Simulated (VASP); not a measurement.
LiBr (strained rocksalt): a PBE single-point calculation in VASP

INCAR

```
LELF = .TRUE.
GGA = PE
IBRION = -1
LREAL = .FALSE.
LASPH = .TRUE.
SIGMA = 0.02
NELM = 120
ISMEAR = -1
ENCUT = 520
NBANDS = 12
PREC = Accurate
NSW = 0
LCHARG = .TRUE.
ISIF = 2
LWAVE = .FALSE.
EDIFF = 1E-7
```

KPOINTS

```
KPOINTS created by Atomic Simulation Environment
0
Gamma
8 8 8
0 0 0
```

KPOINTS_OPT

```
special points
7
Reciprocal
0.0000000000 0.0000000000 0.0000000000 1
0.5000000000 0.0000000000 0.5000000000 1
0.6250000000 0.2500000000 0.6250000000 1
0.3750000000 0.3750000000 0.7500000000 1
0.5000000000 0.5000000000 0.5000000000 1
0.5000000000 0.2500000000 0.7500000000 1
-0.0572920000 0.0572920000 0.0000000000 1
```

POSCAR

```
Li Br
 1.0000000000000000
    -0.0547913009000000    2.7395650435999999    2.7395650435999999
     2.7395650435999999   -0.0547913009000000    2.7395650435999999
     2.6847737427000000    2.6847737427000000    0.0000000000000000
 Li  Br
   1   1
Cartesian
  0.0000000000000000  0.0000000000000000  0.0000000000000000
  2.6847737427000000  2.6847737427000000  2.7395650435999999
```

VASP ran with the recommended PBE PAW datasets (10 valence electrons in the cell).

Command

```
mpirun -np 1 vasp_std
```

From OUTCAR

```
k-points           NKPTS =     95   k-points in BZ     NKDIM =     95   number of bands    NBANDS=     12

   NELECT =      10.0000    total number of electrons

   dimension x,y,z NGX =    30 NGY =   30 NGZ =   28
   dimension x,y,z NGXF=    60 NGYF=   60 NGZF=   56

  energy-cutoff  :      520.00
  volume of cell :       41.11
      direct lattice vectors                 reciprocal lattice vectors
    -0.054791301  2.739565044  2.739565044    -0.178932083  0.178932083  0.182510724
     2.739565044 -0.054791301  2.739565044     0.178932083 -0.178932083  0.182510724
     2.684773743  2.684773743  0.000000000     0.186235433  0.186235433 -0.182510724

 k-points in reciprocal lattice and weights: KPOINTS created by Atomic Simulation Env
   0.00000000  0.00000000  0.00000000       0.002
   0.12500000  0.00000000  0.00000000       0.008
   0.25000000  0.00000000  0.00000000       0.008
   0.37500000  0.00000000  0.00000000       0.008
   0.50000000  0.00000000  0.00000000       0.004
   0.12500000  0.12500000  0.00000000       0.004
   0.25000000  0.12500000  0.00000000       0.008
   0.37500000  0.12500000  0.00000000       0.008
   ...

 E-fermi :   0.9319

 k-point     1 :       0.0000    0.0000    0.0000
  band No.  band energies     occupation
      1     -43.9908      2.00000
      2     -13.0730      2.00000
      3       0.2789      2.00000
      4       0.3962      2.00000
      5       0.5320      2.00000
      6       5.3961      0.00000
      7      10.6031      0.00000
      8      10.9203      0.00000
      9      11.2341      0.00000
     10      12.6564      0.00000
     11      12.6723      0.00000
     12      12.7593      0.00000

 k-point     2 :       0.1250    0.0000    0.0000
  band No.  band energies     occupation
      1     -43.9906      2.00000
      2     -13.0113      2.00000
      3      -0.2648      2.00000
      4       0.3256      2.00000
      5       0.4872      2.00000
      6       5.9232      0.00000
      7      10.0403      0.00000
      8      10.6891      0.00000
      9      10.9525      0.00000
     10      11.7859      0.00000
     11      12.0655      0.00000
     12      13.0963      0.00000

 k-point     3 :       0.2500    0.0000    0.0000
  band No.  band energies     occupation
      1     -43.9902      2.00000
      2     -12.8554      2.00000
      3      -1.3482      2.00000
      4       0.2471      2.00000
      5       0.3847      2.00000
      6       6.4344      0.00000
      7       9.6029      0.00000
      8       9.8137      0.00000
      9      10.0903      0.00000
     10      12.6198      0.00000
     11      13.0513      0.00000
     12      13.5263      0.00000

 k-point     4 :       0.3750    0.0000    0.0000
  band No.  band energies     occupation
      1     -43.9899      2.00000
      2     -12.6880      2.00000
      3      -2.2208      2.00000
      4       0.1776      2.00000
      5       0.2893      2.00000
      6       6.2550      0.00000
      7       8.8034      0.00000
      8       9.0302      0.00000
      9      11.3561      0.00000
     10      13.9875      0.00000
     11      14.3280      0.00000
     12      14.7897      0.00000

 k-point     5 :       0.5000    0.0000    0.0000
  band No.  band energies     occupation
      1     -43.9897      2.00000
      2     -12.6148      2.00000
      3      -2.5475      2.00000
      4       0.1506      2.00000
      5       0.2517      2.00000
      6       6.1111      0.00000
      7       8.5261      0.00000
      8       8.7625      0.00000
      9      12.1549      0.00000
     10      14.5719      0.00000
     11      15.6983      0.00000
     12      16.3866      0.00000

 k-point     6 :       0.1250    0.1250    0.0000
  band No.  band energies     occupation
      1     -43.9906      2.00000
      2     -12.9857      2.00000
      3      -0.1453      2.00000
      4       0.0701      2.00000
      5       0.3466      2.00000
      6       6.2008      0.00000
      7       9.9249      0.00000
      8      10.2426      0.00000
      9      10.7738      0.00000
     10      11.1990      0.00000
     11      13.4950      0.00000
     12      13.7773      0.00000

 k-point     7 :       0.2500    0.1250    0.0000
  band No.  band energies     occupation
      1     -43.9902      2.00000
      2     -12.8559      2.00000
      3      -1.0564      2.00000
      4       0.0388      2.00000
      5       0.1816      2.00000
      6       6.9516      0.00000
      7       9.1298      0.00000
      8       9.3847      0.00000
      9      10.7405      0.00000
     10      11.5373      0.00000
     11      13.9344      0.00000
     12      14.2204      0.00000

 k-point     8 :       0.3750    0.1250    0.0000
  band No.  band energies     occupation
      1     -43.9899      2.00000
      2     -12.6884      2.00000
      3      -1.9641      2.00000
      4      -0.1019      2.00000
      5       0.0873      2.00000
      6       6.9928      0.00000
      7       8.5218      0.00000
      8       9.8412      0.00000
      9      10.0891      0.00000
     10      12.8034      0.00000
     11      15.0686      0.00000
     12      15.4382      0.00000

 k-point     9 :       0.5000    0.1250    0.0000
  band No.  band energies     occupation
      1     -43.9897      2.00000
      2     -12.5838      2.00000
      3      -2.4295      2.00000
      4      -0.2900      2.00000
      5       0.1105      2.00000
      6       6.7790      0.00000
      7       8.3799      0.00000
      8       9.2232      0.00000
      9      11.4609      0.00000
     10      13.7801      0.00000
     11      15.9799      0.00000
     12      16.4717      0.00000

 k-point    10 :      -0.3750    0.1250    0.0000
  band No.  band energies     occupation
      1     -43.9897      2.00000
      2     -12.6144      2.00000
      3      -2.2943      2.00000
      4      -0.3994      2.00000
      5       0.2384      2.00000
      6       6.8121      0.00000
      7       8.6967      0.00000
      8       9.0558      0.00000
      9      11.3917      0.00000
     10      14.5476      0.00000
     11      14.5661      0.00000
     12      15.6571      0.00000

 k-point    11 :      -0.2500    0.1250    0.0000
  band No.  band energies     occupation
      1     -43.9900      2.00000
      2     -12.7582      2.00000
      3      -1.6269      2.00000
      4      -0.3449      2.00000
      5       0.4044      2.00000
      6       6.9937      0.00000
      7       9.3087      0.00000
      8       9.3862      0.00000
      9      10.1157      0.00000
     10      12.8075      0.00000
     11      14.0743      0.00000
     12      14.8429      0.00000

 k-point    12 :      -0.1250    0.1250    0.0000
  band No.  band energies     occupation
      1     -43.9904      2.00000
      2     -12.9208      2.00000
      3      -0.7790      2.00000
      4      -0.0545      2.00000
      5       0.5114      2.00000
      6       6.5935      0.00000
      7       9.5415      0.00000
      8      10.1889      0.00000
      9      10.2249      0.00000
     10      11.7891      0.00000
     11      13.2405      0.00000
     12      13.6165      0.00000

 k-point    13 :       0.2500    0.2500    0.0000
  band No.  band energies     occupation
      1     -43.9900      2.00000
      2     -12.7591      2.00000
      3      -1.2185      2.00000
      4      -0.3839      2.00000
      5      -0.0630      2.00000
      6       7.6099      0.00000
      7       8.6291      0.00000
      8       8.8169      0.00000
      9      11.3871      0.00000
     10      11.6045      0.00000
     11      14.6225      0.00000
     12      15.6171      0.00000

 k-point    14 :       0.3750    0.2500    0.0000
  band No.  band energies     occupation
      1     -43.9897      2.00000
      2     -12.6146      2.00000
      3      -1.8429      2.00000
      4      -0.6250      2.00000
      5      -0.2120      2.00000
      6       7.5307      0.00000
      7       8.3510      0.00000
      8       9.2630      0.00000
      9      11.2532      0.00000
     10      12.3100      0.00000
     11      15.8473      0.00000
     12      16.7153      0.00000

 k-point    15 :       0.5000    0.2500    0.0000
  band No.  band energies     occupation
      1     -43.9895      2.00000
      2     -12.5065      2.00000
      3      -2.2147      2.00000
      4      -0.9971      2.00000
      5      -0.1968      2.00000
      6       7.3824      0.00000
      7       8.6805      0.00000
      8      10.0422      0.00000
      9      10.4406      0.00000
     10      13.1355      0.00000
     11      16.8062      0.00000
     12      17.1345      0.00000

 ...

  Total        0.1232286      0.1232286      0.1065899      0.2043462      0.0000000      0.0000000
  in kB        4.8030942      4.8030942      4.1545653      7.9648236      0.0000000      0.0000000
  external PRESSURE =       4.5869179 kB  Pullay stress =       0.0000000 kB

 POSITION                                       TOTAL-FORCE (eV/Angst)
 -----------------------------------------------------------------------------------
      0.00000      0.00000      0.00000        -0.000000     -0.000000      0.000000
      2.68477      2.68477      2.73957         0.000000      0.000000      0.000000
 -----------------------------------------------------------------------------------
    total drift:                               -0.000000     -0.000000      0.000000

  FREE ENERGIE OF THE ION-ELECTRON SYSTEM (eV)
  ---------------------------------------------------
  free  energy   TOTEN  =        -6.6392850189 eV

  energy  without entropy=       -6.6392850189  energy(sigma->0) =       -6.63928502
```

| Item | Value |
| --- | --- |
| gap between bands v and c | 4.86 eV |
| least direct gap | 4.86 eV |
| pressure | 0.5 GPa |

Band v is the last that the valence electrons fill when counted band by band, and c is the next.

The run took about 38 s on one core of a shared host (Intel Xeon Platinum 8488C) and held 0.21 GiB at most.
